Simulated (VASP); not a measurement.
# Sr3Ti2O7 in VASP: relaxation of the atoms with PBEsol

Aim: the relaxation of the atoms of Sr3Ti2O7 with PBEsol.

Program: VASP 6.6.1. These are calculated values, not measurements. Logs are shortened: lines on timing, memory, paths and dates and some standing lists are left out, and cuts for length are marked.

**1. The structure**

The cell holds a slab with vacuum, 12 atoms: a = 3.895 Å, b = 3.895 Å, c = 28.549 Å, α = 90.00°, β = 90.00°, γ = 90.00°.

The cell was built by a generator and needn't be a form met in nature.

**2. Relaxation of the atoms, PBEsol**

Contents of INCAR:

```
ALGO = Normal
DIPOL = 0.5 0.5 0.500
EDIFF = 1E-6
EDIFFG = -0.02
ENCUT = 520
GGA = PS
IBRION = 2
IDIPOL = 3
ISIF = 2
ISMEAR = 0
KPAR = 4
LASPH = True
LCHARG = False
LDIPOL = True
LREAL = False
LWAVE = False
NELM = 120
NSW = 90
PREC = Accurate
SIGMA = 0.05
```

Contents of KPOINTS:

```
k-points
0
Gamma
  9 9 1
```

Contents of POSCAR:

```
Sr3Ti2O7
1.0
    3.8947800000      0.0000000000      0.0000000000
    0.0000000000      3.8947800000      0.0000000000
    0.0000000000      0.0000000000     28.5492707300
Sr O Ti
3 7 2
Direct
    0.0000000000      0.0000000000      0.3635769000
    0.0000000000      0.0000000000      0.5000000000
    0.0000000000      0.0000000000      0.6364231000
    0.5000000000      0.5000000000      0.3635769000
    0.0000000000      0.5000000000      0.4317884500
    0.5000000000      0.0000000000      0.4317884500
    0.5000000000      0.5000000000      0.5000000000
    0.0000000000      0.5000000000      0.5682115500
    0.5000000000      0.0000000000      0.5682115500
    0.5000000000      0.5000000000      0.6364231000
    0.5000000000      0.5000000000      0.4317884500
    0.5000000000      0.5000000000      0.5682115500
```

Potentials or basis: VASP PAW PBE potentials, release 64 (Sr_sv, O, Ti_sv).

Run with:

```bash
cat potpaw_PBE.64/Sr_sv/POTCAR potpaw_PBE.64/O/POTCAR potpaw_PBE.64/Ti_sv/POTCAR > POTCAR
mpirun -np 4 vasp_std > vasp.out
```

OUTCAR:

```text
EDIFF = 1E-6
   EDIFFG = -0.02
   ENCUT = 520
   GGA = PS
   IBRION = 2
   ISIF = 2
   ISMEAR = 0
   LASPH = True
   LREAL = False
   NELM = 120
   NSW = 90
   PREC = Accurate

 ion  position               nearest neighbor table
   1  0.000  0.000  0.364-   4 2.75   4 2.75   4 2.75   4 2.75   5 2.75   6 2.75   6 2.75   5 2.75
                            11 3.37  11 3.37  11 3.37  11 3.37   2 3.89
   2  0.000  0.000  0.500-   7 2.75   7 2.75   7 2.75   7 2.75   9 2.75   5 2.75   6 2.75   8 2.75
                             6 2.75   5 2.75   9 2.75   8 2.75  12 3.37  11 3.37  11 3.37  11 3.37
   3  0.000  0.000  0.636-  10 2.75  10 2.75  10 2.75  10 2.75   9 2.75   9 2.75   8 2.75   8 2.75
                            12 3.37  12 3.37  12 3.37  12 3.37   2 3.89
   4  0.500  0.500  0.364-  11 1.95   1 2.75   1 2.75   1 2.75   1 2.75
   5  0.000  0.500  0.432-  11 1.95  11 1.95   1 2.75   1 2.75   2 2.75   2 2.75
   6  0.500  0.000  0.432-  11 1.95  11 1.95   1 2.75   2 2.75   1 2.75   2 2.75
   7  0.500  0.500  0.500-  11 1.95  12 1.95   2 2.75   2 2.75   2 2.75   2 2.75
   8  0.000  0.500  0.568-  12 1.95  12 1.95   2 2.75   2 2.75   3 2.75   3 2.75
   9  0.500  0.000  0.568-  12 1.95  12 1.95   2 2.75   3 2.75   2 2.75   3 2.75
  10  0.500  0.500  0.636-  12 1.95   3 2.75   3 2.75   3 2.75   3 2.75
  11  0.500  0.500  0.432-   5 1.95   6 1.95   6 1.95   5 1.95   4 1.95   7 1.95   1 3.37   2 3.37
                             1 3.37   1 3.37   2 3.37   2 3.37   1 3.37   2 3.37
  12  0.500  0.500  0.568-   8 1.95   9 1.95   9 1.95   8 1.95   7 1.95  10 1.95   2 3.37   3 3.37
                             2 3.37   2 3.37   3 3.37   3 3.37   2 3.37   3 3.37

  LATTYP: Found a simple tetragonal cell.
 ALAT       =     3.8947800000
 C/A-ratio  =     7.3301369346

  Lattice vectors:

 A1 = (   3.8947800000,   0.0000000000,   0.0000000000)
 A2 = (   0.0000000000,   3.8947800000,   0.0000000000)
 A3 = (   0.0000000000,   0.0000000000,  28.5492707300)

Analysis of symmetry for initial positions (statically):
=====================================================================
 Subroutine PRICEL returns:
 Original cell was already a primitive cell.

 Routine SETGRP: Setting up the symmetry group for a
 simple tetragonal supercell.

 Subroutine GETGRP returns: Found 16 space group operations
 (whereof 16 operations were pure point group operations)
 out of a pool of 16 trial point group operations.

The static configuration has the point symmetry D_4h.

[... 176 lines left out ...]

  FORCE on cell =-STRESS in cart. coord.  units (eV):
  Direction    XX          YY          ZZ          XY          YZ          ZX
  --------------------------------------------------------------------------------------
  -------------------------------------------------------------------------------------
  Total       -5.3476416     -5.3476416     -1.7288297      0.0000000      0.0000000     -0.0000000
  in kB      -19.7839038    -19.7839038     -6.3959037      0.0000000      0.0000000     -0.0000000
  external PRESSURE =     -15.3212371 kB  Pullay stress =       0.0000000 kB
[... 119 lines left out ...]
  FREE ENERGIE OF THE ION-ELECTRON SYSTEM (eV)
  ---------------------------------------------------
  free  energy   TOTEN  =       -95.5644962305 eV

  energy  without entropy=      -95.5644962305  energy(sigma->0) =      -95.56449623

[... ionic steps 4 to 9 ...]

--------------------------------------- Ionic step       10  -------------------------------------------

 number of electron      96.0000023 magnetization

------------------------ aborting loop because EDIFF is reached ----------------------------------------
[... 41 lines left out ...]
--------------------------------------- Ionic step       11  -------------------------------------------

 number of electron      96.0000025 magnetization

 dipolmoment           0.000000      0.000000      0.000000 electrons x Angstroem

------------------------ aborting loop because EDIFF is reached ----------------------------------------

  FORCE on cell =-STRESS in cart. coord.  units (eV):
  Direction    XX          YY          ZZ          XY          YZ          ZX
  --------------------------------------------------------------------------------------
  -------------------------------------------------------------------------------------
  Total       -2.8639305     -2.8639305     -0.4240766      0.0000000      0.0000000     -0.0000000
  in kB      -10.5952737    -10.5952737     -1.5688955      0.0000000      0.0000000     -0.0000000
  external PRESSURE =      -7.5864810 kB  Pullay stress =       0.0000000 kB
[... 33 lines left out ...]
--------------------------------------- Ionic step       12  -------------------------------------------

 number of electron      96.0000023 magnetization

 dipolmoment           0.000000      0.000000     -0.000000 electrons x Angstroem

 Free energy of the ion-electron system (eV)
  ---------------------------------------------------
  ext. energy  EPLUGINS =         0.00000000
  ---------------------------------------------------
  free energy    TOTEN  =       -95.61635809 eV

  energy without entropy =      -95.61635809  energy(sigma->0) =      -95.61635809

 E-fermi :  -1.0341     XC(G=0):  -4.3763

 val. band max:       -1.3616344555   @ k =   0.4444   0.0000   0.0000
 cond. band min:       0.5641378606   @ k =   0.0000   0.0000   0.0000
 fundamental gap:      1.9257723161
 Fermi energy:        -1.0341007267

 k-point     1 :       0.0000    0.0000    0.0000
  band No.  band energies     occupation
      1     -57.2542      2.00000
      2     -57.2537      2.00000
      3     -34.5050      2.00000
      4     -34.5047      2.00000
      5     -33.8699      2.00000
      6     -33.6763      2.00000
[... 889 lines left out ...]
     56       4.5884      0.00000
     57       4.7008      0.00000

------------------------ aborting loop because EDIFF is reached ----------------------------------------

 vacuum level on the upper side and lower side of the slab       (xc-potential included)        -0.145        -0.145

  FORCE on cell =-STRESS in cart. coord.  units (eV):
  Direction    XX          YY          ZZ          XY          YZ          ZX
  --------------------------------------------------------------------------------------
  -------------------------------------------------------------------------------------
  Total       -2.7990131     -2.7990131     -0.2555535      0.0000000     -0.0000000     -0.0000000
  in kB      -10.3551081    -10.3551081     -0.9454348      0.0000000     -0.0000000     -0.0000000
  external PRESSURE =      -7.2185504 kB  Pullay stress =       0.0000000 kB
[... 27 lines left out ...]
  FREE ENERGIE OF THE ION-ELECTRON SYSTEM (eV)
  ---------------------------------------------------
  free  energy   TOTEN  =       -95.6163580919 eV

  energy  without entropy=      -95.6163580919  energy(sigma->0) =      -95.61635809

 reached required accuracy - stopping structural energy minimisation

 vacuum level on the upper side and lower side of the slab         2.532         2.532
```

OSZICAR:

```text
N       E                     dE             d eps       ncg     rms          rms(c)
DAV:   1     0.110230589519E+04    0.11023E+04   -0.47457E+04  1934   0.151E+03
DAV:   2     0.426020369200E+02   -0.10597E+04   -0.10274E+04  2178   0.427E+02
[... 171 lines left out ...]
       N       E                     dE             d eps       ncg     rms          rms(c)
DAV:   1    -0.956160140586E+02    0.20503E-03   -0.12433E-01  1834   0.197E+00    0.102E-01
DAV:   2    -0.956163500107E+02   -0.33595E-03   -0.43987E-03  1859   0.318E-01    0.695E-02
DAV:   3    -0.956163610320E+02   -0.11021E-04   -0.28837E-04  2443   0.744E-02    0.387E-02
DAV:   4    -0.956163582750E+02    0.27570E-05   -0.31199E-05  2450   0.401E-02    0.165E-02
DAV:   5    -0.956163575975E+02    0.67754E-06   -0.16273E-05  2204   0.276E-02    0.479E-03
DAV:   6    -0.956163580919E+02   -0.49437E-06   -0.14231E-06  1280   0.673E-03
  12 F= -.95616358E+02 E0= -.95616358E+02  d E =-.138352E-03
```

It took 15 min on 4 MPI ranks of AMD EPYC 9R45 (Zen 5), shared host; peak memory 0.69 GiB.

Results:

| Property | Result |
| --- | --- |
| Free energy | -95.6164 eV |
| Energy gained by relaxing | 29.9 meV/atom |
| Ionic steps | 12 |
| Largest force after relaxing | 0.008 eV/Å |
| Band gap on the k mesh | 1.93 eV, indirect (least direct gap 2.13 eV) |

Forces in eV/Å, atoms in the order of the input:
```
Sr   0.000  0.000  0.005
Sr   0.000  0.000  0.000
Sr   0.000  0.000 -0.005
O    0.000  0.000  0.008
O    0.000  0.000 -0.004
O    0.000  0.000 -0.004
O    0.000  0.000  0.000
O    0.000  0.000  0.004
O    0.000  0.000  0.004
O    0.000  0.000 -0.008
Ti   0.000  0.000  0.002
Ti   0.000  0.000 -0.002
```

Step by step:
```csv
step,energy change (eV),largest force (eV/Å),pressure (GPa)
1,0.0000,1.4985,-1.53
2,-0.2476,0.8365,-1.58
3,-0.3072,0.4647,-1.57
4,-0.3452,0.2885,-1.22
5,-0.3545,0.1343,-0.93
6,-0.3552,0.1988,-0.85
7,-0.3556,0.1043,-0.89
8,-0.3569,0.0486,-0.85
9,-0.3576,0.0616,-0.81
10,-0.3586,0.0366,-0.78
11,-0.3589,0.0249,-0.76
12,-0.3590,0.0081,-0.72
```

Final structure:
```
Sr O Ti
1.0
     3.89478    0.00000    0.00000
     0.00000    3.89478    0.00000
     0.00000    0.00000   28.54927
Sr O Ti
3 7 2
Direct
  0.00000 0.00000 0.37030
  0.00000 0.00000 0.50000
  0.00000 0.00000 0.62970
  0.50000 0.50000 0.36289
  0.00000 0.50000 0.43128
  0.50000 0.00000 0.43128
  0.50000 0.50000 0.50000
  0.00000 0.50000 0.56872
  0.50000 0.00000 0.56872
  0.50000 0.50000 0.63711
  0.50000 0.50000 0.42996
  0.50000 0.50000 0.57004
```

Levels at points of the mesh, in eV from the valence-band top:
```csv
k point,band 44,band 45,band 46,band 47,band 48,band 49,band 50,band 51,band 52,band 53
"(0.00, 0.00, 0.00)",-0.65,-0.65,-0.34,-0.20,-0.20,1.93,2.00,2.77,2.77,3.10
```

Caveat: the PAW data sets were made with another functional, which shifts forces and pressure a little.
